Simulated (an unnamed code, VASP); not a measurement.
# Two plane-wave programs on TiSe

INCAR

```
ALGO     = Normal         # electronic algorithm
EDIFF    = 1E-7           # SCF threshold, eV
ENCUT    = 520            # plane-wave cutoff, eV
GGA      = PE             # functional
ISIF     = 2              # what is computed and relaxed
ISMEAR   = -1             # smearing method
LASPH    = T              # aspherical terms in the spheres
LCHARG   = F              # write CHGCAR
LREAL    = F              # projectors in reciprocal space
LWAVE    = F              # write WAVECAR
NBANDS   = 16             # bands
NELM     = 60             # most SCF steps
PREC     = Accurate       # precision mode
SIGMA    = 0.05           # smearing width, eV
```

Contents of KPOINTS:

```
k-points
0
Gamma
  8 8 8
```

File POSCAR:

```
TiSe
1.0
    0.0000000000      3.1438373281      3.1438373281
    3.1438373281      0.0000000000      3.1438373281
    3.1438373281      3.1438373281      0.0000000000
Ti Se
1 1
Direct
    0.0000000000      0.0000000000      0.0000000000
    0.2500000000      0.2500000000      0.2500000000
```

File input.yaml:

```yaml
crystal:
  lattice:
    - [0.0, 3.1438373281, 3.1438373281]
    - [3.1438373281, 0.0, 3.1438373281]
    - [3.1438373281, 3.1438373281, 0.0]
  atoms:
    - { symbol: Ti, position: [0.0, 0.0, 0.0] }
    - { symbol: Se, position: [0.25, 0.25, 0.25] }
hamiltonian:
  xc: pbe
  pseudopotentials: { kind: paw }
kpoints:
  mp_grid: { grid: [8, 8, 8] }
scf:
  occupations: { method: fermi_dirac, width: 0.05 }
output:
  forces: true
  stress: true
  eigenvalues: true
  write_density: true
  write_potential: true
  elf: true
  volumetric_format: npy
```

Change from the starting cell: volume scaled by 1.04.

Alike in both runs: task single point; functional PBE; k mesh 8 × 8 × 8; occupations fermi-dirac, width 0.05 eV; no spin polarisation.

```csv
,VASP,unnamed code
version,VASP 6.6.1,unnamed code
potentials or method,"VASP PAW PBE potentials, release 64 (Ti_sv, Se)",unnamed-code PAW
plane-wave cutoff (eV),520,420
valence electrons in the cell,18,28
```

|  | VASP | unnamed code | unnamed code less VASP |
| --- | --- | --- | --- |
| gap on the k mesh at the Fermi level (eV) | none | none | - |
| pressure (GPa) | -10.5 | -10.6 | -0.05 |

A gap of «none» marks a metal or a gap that the smearing closes. The two sets of potentials don't hold the same shells in valence.

Run times:

|  | VASP | unnamed code |
| --- | --- | --- |
| wall time | not given | 2.6 s |
| run on | 1 core | 1 thread |
| processor | AMD EPYC 7R43 (Zen 3) | Intel Xeon at 2.3 GHz |
| launch command | `mpirun -np 1 vasp_std > vasp.out` | `dft run input.yaml --threads 1 --pin off --max-ram 3584MiB --backend cpu --events-out ev --progress --plain --runs-dir out` |

Each run was timed once on a host shared with other jobs, which can slow it. A time includes anything else that the run computed. The unnamed code was a development build.
